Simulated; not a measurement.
Crystal: CuO.

```
CELL_PARAMETERS angstrom
3.17550 0.00000 0.00000
0.00000 3.17550 0.00000
0.00000 0.00000 4.64953
ATOMIC_POSITIONS crystal
Cu 0.00000 0.00000 0.00000
Cu 0.50000 0.50000 0.00000
O 0.50000 0.00000 0.26700
O 0.00000 0.50000 0.73300
```

The cell was built by a generator and needn't be a form met in nature.

Base run:

| Quantity | Value |
| --- | --- |
| Program | unnamed code |
| Functional | PBE |
| Potentials or basis | built-in PAW |
| Cutoff | 420 eV |
| Density cutoff | 1680 eV |
| k mesh | 8 × 8 × 6 |
| Occupations | fermi-dirac, width 0.05 eV |
| Spin | no spin polarisation |
| Hubbard terms | Cu d U = 5 eV |

Its results: band gap on the k mesh none (metal or under the smearing width); pressure 18.8 GPa; largest force 0.332 eV/Å.

Task: The run is repeated on the same cell with these changes: hubbard terms from Cu d U = 5 eV to Cu d U = 6 eV. What comes out?

Result: Band gap on the k mesh none (metal or under the smearing width); pressure 19.4 GPa; largest force 0.200 eV/Å.

Caveats: the run has no spin polarisation; U without spin polarisation on a metal has little footing.

Not every run made on this cell is shown here.

Timing: of two timed runs behind this (PBE+U band structure; inputs of 4 atoms), the shorter took 6.5 s of wall time and the longer 7.1 s, on 2 threads of AMD EPYC 7B13 (Zen 3). The hosts were shared, so the times are rough. The program was a development build.
